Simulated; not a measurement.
**GdAg (CsCl type): zero-pressure volume and bulk modulus with r²SCAN + D4**

One table from this session's results is given with a row withheld; the runs are named, their logs left out.

Program: an electronic-structure code. Level of theory: DFT r²SCAN + D4 with U = 4 eV on Gd 4f, scalar-relativistic, plane waves, PAW. These are calculated values, not measurements.

1 further run of the same task is left out (set aside as unsound or not needed).

### The system as given

It takes space group Pm-3m (No. 221, cubic). The conventional cell has a = 3.660 Å, b = 3.660 Å, c = 3.660 Å, α = 90.00°, β = 90.00°, γ = 90.00°. Around Gd (site symmetry m-3m) lie 8 Ag at 3.17 Å. Ag (site symmetry m-3m) is surrounded by 8 Gd at 3.17 Å.

Coordinates:

```
CELL_PARAMETERS angstrom
3.66000 0.00000 0.00000
0.00000 3.66000 0.00000
0.00000 0.00000 3.66000
ATOMIC_POSITIONS crystal
Gd 0.00000 0.00000 0.00000
Ag 0.50000 0.50000 0.50000
```

At PBE+U (U_eff = 6 eV on Gd 4f), an earlier run found 1.19 GPa for this cell of 24.514 Å³/atom (8×8×8 mesh), a metal on this mesh, moments in the atoms' spheres Gd 7.14 μB.

Set-up of the first run:

input.yaml reads:

```yaml
crystal:
  lattice:
    - [3.6599976112, 0.0, 0.0]
    - [0.0, 3.6599976112, 0.0]
    - [0.0, 0.0, 3.6599976112]
  atoms:
    - { symbol: Gd, position: [0.0, 0.0, 0.0], spin: 7.86 }
    - { symbol: Ag, position: [0.5, 0.5, 0.5] }
basis:
  ecutwfc: 500
  ecutrho_ratio: 4
kpoints:
  mp_grid: { grid: [8, 8, 8] }
hamiltonian:
  xc: r2scan
  dispersion: d4
  hubbard: { sites: [{ species: Gd, l: f, u_eff: 4.0 }] }
scf:
  occupations: { method: gaussian, width: 0.05 }
  lower_state_search: "off"
output:
  forces: true
  stress: true
  eigenvalues: true
  populations: true
  hubbard: { sites: [{ species: Gd, l: f }] }
magnetization:
  spin_polarized: true
checkpoint:
  read: start.run
  write: ck
  compress: false
  write_wavefunctions: false
  write_every: 100000
```

start.run holds the state of a PBE+U run on this cell.

Launch:

```console
dft run input.yaml --threads 4 --pin off --max-ram 6144MiB --backend cpu --events-out ev --progress --plain --runs-dir out
```

Steps of the session up to this table: At the given cell; Stepping to 24.347 Å³/atom; Stepping to 24.149 Å³/atom; Volume × 0.98 of the new zero; Volume × 1.02 of the new zero; Volume × 0.96 of the new zero; Volume × 1.04 of the new zero.

One of the session's tables, all rows but one given; the rest of the session is left out.

It belongs to the step «Energy and pressure against volume». 

```
volume (Å³/atom)  energy (meV/atom)  pressure (GPa)
          23.183               9.18            3.13
          23.666               2.24            1.48
          24.149               0.00            0.00
          24.632                  ?               ?
          25.115               7.96           -2.52
```

Estimate the missing values for volume (Å³/atom) = 24.632.

Worked estimate for «energy (meV/atom)». A straight line through the neighbours (24.149, 0.00) and (25.115, 7.96) gives 0.00 + (7.96 − 0.00) × (24.632 − 24.149) / (25.115 − 24.149) = 3.98; a parabola fitted to 3 rows on both sides gives 1.91.

**Answer.** energy (meV/atom): 2.03; pressure (GPa): -1.33. In «energy (meV/atom)» the line misses by +1.95 and the parabola by -0.12.

To keep in mind: Warnings in the runs' records: filled band counts differ across k points, stability check not made.

Cost: 8 of the runs behind this (inputs of 2 atoms) needed 3 to 46 s of wall time each (median 9.9 s), on 4 threads of Arm Neoverse V1. Of these: PBE+U single point, 3 s. The hosts were shared with other jobs. The program was a development build.
